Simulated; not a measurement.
The system is Lu2Se3.

```
Lu Se
1.0
     4.05058    0.00000    0.00000
    -2.02529    3.50791    0.00000
     0.00000    0.00000   10.60520
Lu Se
2 3
Direct
  0.66667 0.33333 0.17519
  0.33333 0.66667 0.82481
  0.66667 0.33333 0.69599
  0.33333 0.66667 0.30401
  0.00000 0.00000 0.00000
```

The cell was built by a generator and needn't be a form met in nature.

Base run:

| Item | Value |
| --- | --- |
| Program | unnamed code |
| Functional | revPBE |
| Potentials or basis | built-in PAW |
| Cutoff | 420 eV (not typed: the program's choice for these potentials) |
| k mesh | 6 × 6 × 3 |
| Occupations | fermi-dirac, width 0.05 eV |
| Spin | no spin polarisation |

Its results: band gap on the k mesh 2.00 eV, indirect (least direct gap 2.63 eV); pressure 1.3 GPa; largest force 0.113 eV/Å.

Q: The run is repeated on the same cell with these changes: functional from revPBE to RPBE. What comes out?

A: Band gap on the k mesh 2.02 eV, indirect (least direct gap 2.66 eV); pressure 1.8 GPa; largest force 0.164 eV/Å.

Caveats: spin-orbit coupling is left out, which moves the levels of the heavy elements; this functional lacks dispersion, which binds the layers, so the pressure and a relaxed spacing across them are unreliable; the PAW data sets come from PBE, with cores solved anew for the run's functional, which leaves a small shift of forces and pressure.

A k mesh can miss the band edges.

Wall time of the runs with 5 atoms in the input: revPBE band structure, 32 s; RPBE band structure, 33 s. They ran on 2 threads of Arm Neoverse N1. Launch command: `dft run input.yaml --threads 2 --pin off --max-ram 5632MiB --backend cpu --events-out ev --progress --plain --runs-dir out`. This isn't a like-for-like benchmark. The hosts were shared with other jobs. The program was a development build.
